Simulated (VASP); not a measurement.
**Be2C in VASP 6.6.1, single-point calculation**

INCAR

```
NBANDS = 11
EDIFF = 1E-7
LASPH = .TRUE.
LREAL = .FALSE.
ISYM = 0
SIGMA = 0.01
ALGO = Normal
ISIF = 2
LCHARG = .FALSE.
METAGGA = R2SCAN
IBRION = -1
ISMEAR = 0
PREC = Accurate
NSW = 0
LWAVE = .FALSE.
NELM = 85
ENCUT = 520
```

KPOINTS

```
KPOINTS created by Atomic Simulation Environment
0
Gamma
4 4 4
0 0 0
```

POSCAR

```
C  Be
 1.0000000000000000
     0.0000000000000000    2.2036953512999999    2.1598125988999999
     2.2036953512999999    0.0000000000000000    2.1598125988999999
     2.2036953512999999    2.2036953512999999    0.0000000000000000
 C   Be
   1   2
Cartesian
  0.0000000000000000  0.0000000000000000  0.0000000000000000
  1.1018476756499997  1.1018476756499997  1.0799062994499997
  3.3055430269499992  3.3055430269499992  3.2397188983499987
```

The recommended PBE PAW datasets give the neutral cell 8 valence electrons.

Command

```
mpirun -np 1 vasp_std
```

OSZICAR

```
N       E                     dE             d eps       ncg     rms          rms(c)
DAV:   1     0.768520237567E+00    0.76852E+00   -0.39881E+03   800   0.680E+02
DAV:   2    -0.207913779857E+02   -0.21560E+02   -0.20177E+02  1073   0.121E+02
DAV:   3    -0.215347162937E+02   -0.74334E+00   -0.73982E+00  1038   0.175E+01
DAV:   4    -0.215385419025E+02   -0.38256E-02   -0.38252E-02   904   0.144E+00
DAV:   5    -0.215385617379E+02   -0.19835E-04   -0.19835E-04  1046   0.898E-02    0.515E+00
DAV:   6    -0.192725370097E+02    0.22660E+01   -0.26579E+00   876   0.827E+00    0.246E+00
DAV:   7    -0.193297192196E+02   -0.57182E-01   -0.27696E-01   909   0.340E+00    0.142E+00
DAV:   8    -0.193585904305E+02   -0.28871E-01   -0.37988E-02   810   0.158E+00    0.214E-01
DAV:   9    -0.193586528078E+02   -0.62377E-04   -0.35790E-04   951   0.157E-01    0.658E-02
DAV:  10    -0.193587452444E+02   -0.92437E-04   -0.17310E-04   822   0.123E-01    0.854E-03
DAV:  11    -0.193587415991E+02    0.36453E-05   -0.45666E-06   990   0.158E-02    0.198E-03
DAV:  12    -0.193587403267E+02    0.12724E-05   -0.29290E-07   928   0.511E-03    0.576E-04
DAV:  13    -0.193587402390E+02    0.87753E-07   -0.11895E-08   569   0.718E-04
   1 F= -.19358740E+02 E0= -.19358740E+02  d E =-.715596E-57
```

From OUTCAR

```
k-points           NKPTS =     36   k-points in BZ     NKDIM =     36   number of bands    NBANDS=     11

   NELECT =       8.0000    total number of electrons

   dimension x,y,z NGX =    24 NGY =   24 NGZ =   24
   dimension x,y,z NGXF=    48 NGYF=   48 NGZF=   48

  energy-cutoff  :      520.00
  volume of cell :       20.98
      direct lattice vectors                 reciprocal lattice vectors
     0.000000000  2.203695351  2.159812599    -0.226891616  0.226891616  0.231501567
     2.203695351  0.000000000  2.159812599     0.226891616 -0.226891616  0.231501567
     2.203695351  2.203695351  0.000000000     0.226891616  0.226891616 -0.231501567

 k-points in reciprocal lattice and weights: KPOINTS created by Atomic Simulation Env
   0.00000000  0.00000000  0.00000000       0.016
   0.25000000  0.00000000  0.00000000       0.031
   0.00000000  0.00000000 -0.25000000       0.031
   0.00000000  0.25000000  0.00000000       0.031
   0.25000000  0.25000000  0.25000000       0.031
   0.50000000  0.00000000  0.00000000       0.016
  -0.00000000 -0.00000000  0.50000000       0.016
   0.00000000  0.50000000  0.00000000       0.016
   ...

 E-fermi :   7.6490

 k-point     1 :       0.0000    0.0000    0.0000
  band No.  band energies     occupation
      1      -8.2631      2.00000
      2       7.3765      2.00000
      3       7.3765      2.00000
      4       7.5385      2.00000
      5      11.7404      0.00000
      6      12.0574      0.00000
      7      12.0574      0.00000
      8      14.4275      0.00000
      9      21.2427      0.00000
     10      21.2427      0.00000
     11      22.0659      0.00000

 k-point     2 :       0.2500    0.0000    0.0000
  band No.  band energies     occupation
      1      -7.2576      2.00000
      2       2.4916      2.00000
      3       6.1717      2.00000
      4       6.3496      2.00000
      5      13.2696      0.00000
      6      13.3229      0.00000
      7      13.9387      0.00000
      8      16.6575      0.00000
      9      19.3056      0.00000
     10      19.3324      0.00000
     11      23.4214      0.00000

 k-point     3 :       0.0000    0.0000   -0.2500
  band No.  band energies     occupation
      1      -7.2576      2.00000
      2       2.4916      2.00000
      3       6.1717      2.00000
      4       6.3496      2.00000
      5      13.2696      0.00000
      6      13.3229      0.00000
      7      13.9387      0.00000
      8      16.6575      0.00000
      9      19.3056      0.00000
     10      19.3324      0.00000
     11      23.4214      0.00000

 k-point     4 :       0.0000    0.2500    0.0000
  band No.  band energies     occupation
      1      -7.2576      2.00000
      2       2.4916      2.00000
      3       6.1717      2.00000
      4       6.3496      2.00000
      5      13.2696      0.00000
      6      13.3229      0.00000
      7      13.9387      0.00000
      8      16.6575      0.00000
      9      19.3056      0.00000
     10      19.3324      0.00000
     11      23.4214      0.00000

 k-point     5 :       0.2500    0.2500    0.2500
  band No.  band energies     occupation
      1      -7.2576      2.00000
      2       2.4916      2.00000
      3       6.1717      2.00000
      4       6.3496      2.00000
      5      13.2696      0.00000
      6      13.3229      0.00000
      7      13.9387      0.00000
      8      16.6575      0.00000
      9      19.3056      0.00000
     10      19.3324      0.00000
     11      23.4214      0.00000

 ...

  Total       -1.3461039     -1.3461039      0.1255523     -0.0000003     -0.0000000     -0.0000004
  in kB     -102.8110943   -102.8110937      9.5892841     -0.0000221     -0.0000038     -0.0000322
  external PRESSURE =     -65.3443013 kB  Pullay stress =       0.0000000 kB

 POSITION                                       TOTAL-FORCE (eV/Angst)
 -----------------------------------------------------------------------------------
      0.00000      0.00000      0.00000         0.000000     -0.000000      0.000000
      1.10185      1.10185      1.07991         0.000000      0.000000      0.000000
      3.30554      3.30554      3.23972        -0.000000      0.000000     -0.000000
 -----------------------------------------------------------------------------------
    total drift:                               -0.000000     -0.000001      0.000000

  FREE ENERGIE OF THE ION-ELECTRON SYSTEM (eV)
  ---------------------------------------------------
  free  energy   TOTEN  =       -19.3587402390 eV

  energy  without entropy=      -19.3587402390  energy(sigma->0) =      -19.35874024
```

It converged. Results: gap between bands v and c on the k mesh 1.19 eV; least direct gap on the k mesh 4.20 eV; pressure -6.5 GPa. Band v is the last that the valence electrons fill when counted band by band, and c is the next.

These settings aren't sound, so the numbers aren't properties of the crystal.

On sound settings r²SCAN gives a gap of 1.21 eV on its mesh and a pressure of -6.6 GPa for the intended cell.

The run took about 18 s on one core of a shared host (Intel Xeon Platinum 8488C) and held 0.14 GiB at most.
